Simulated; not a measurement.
# SnS₂ (CdI2 type): gap against strain (uniaxial along z, other directions held)

SnS₂ built on the CdI2 prototype, relaxed with r2SCAN+rVV10 in a plane-wave code, then strained (uniaxial along z, other directions held; changes of length per length, axes as in the cell below) with the atoms relaxed again within the symmetry that is left. It is trigonal, P-3m1 (No. 164); conventional cell a = 3.661 Å, c = 5.962 Å, 23.06 Å³ an atom. Around Sn lie 6 S at 2.57 Å; around S lie 3 Sn at 2.57 Å. Spin-unpolarised throughout; all numbers are computed.

```
Sn S
1.0
     3.66075    0.00000    0.00000
    -1.83038    3.17031    0.00000
     0.00000    0.00000    5.96178
Sn S
1 2
Direct
  0.00000 0.00000 0.00000
  0.33333 0.66667 0.24559
  0.66667 0.33333 0.75441
```

Gaps are the least over each mesh (PBE 12×12×4, r2SCAN 12×12×4, HSE06 6×6×4 when unstrained) and the special points, which keep their unstrained names.

```tsv
strain (%)	gap, PBE (eV)	gap, r2SCAN (eV)	gap, HSE06 (eV)	edges, HSE06
-4.0	1.200	1.507	2.067	Γ–K (0.09) → (0, 0.445, 0.318)
-3.0	1.262	1.571	2.135	Γ–K (0.09) → (0, 0.451, 0.318)
0.0	1.432	1.750	2.315	Γ–K (0.23) → (0, 0.464, 0.323)
+0.5	1.455	1.774	2.338	Γ–K (0.27) → (0, 0.464, 0.326)
+1.5	1.496	1.817	–	–
+2.0	1.515	1.836	–	–
+3.0	1.537	1.861	2.359	(0, 0.159, -0.130) → (0, 0.474, 0.336)
+4.0	1.542	1.865	2.364	(0, 0.159, -0.128) → (0, 0.477, 0.341)
+4.46	1.544	1.867	2.366	(0, 0.156, -0.130) → (0, 0.477, 0.341)
```

Question: Estimate the row for a strain of +1.0 %.

Answer:
```tsv
strain (%)	gap, PBE (eV)	gap, r2SCAN (eV)	gap, HSE06 (eV)	edges, HSE06
+1.0	1.477	1.797	2.362	(-0.099, 0.193, 0) → (0, 0.466, 0.328)
```

Between zero and the nearest strains the slope of the HSE06 gap against strain is +0.060 eV per percent for negative and +0.046 for positive strain.

The runs are scalar-relativistic, without spin-orbit coupling.

Where an edge lies off the special points, it is a point of the mesh or the k point where a search put PBE's edge or least direct gap, reused for the other functionals, whose own edges may lie a little apart.

Coordinates of k points refer to the reciprocal vectors of the primitive cell of the runs.

The meshes of the hybrids are coarse, so their gaps aren't converged to the digits shown.

Wall time of the runs with 3 atoms in the input: PBE single point (10 runs), 1.4 to 3.2 s each on 2 to 4 threads; r2SCAN single point (10 runs), 2.4 to 7.5 s each on 2 to 4 threads; HSE06 single point (8 runs), 33 s to 1.8 min each on 2 to 4 threads, plus one NVIDIA H100 GPU for 4 of the runs. They ran on 2 to 4 threads of various AMD EPYC, Arm Neoverse and Intel Xeon processors, plus one NVIDIA H100 GPU for 4 of the runs. Launch command of the longest: `dft run input.yaml --threads 2 --pin off --max-ram 2211MiB --backend cpu --events-out ev --progress --plain --runs-dir out`. Each time covers all that its run computed. The hosts were shared, so the times are rough. The program was a development build.
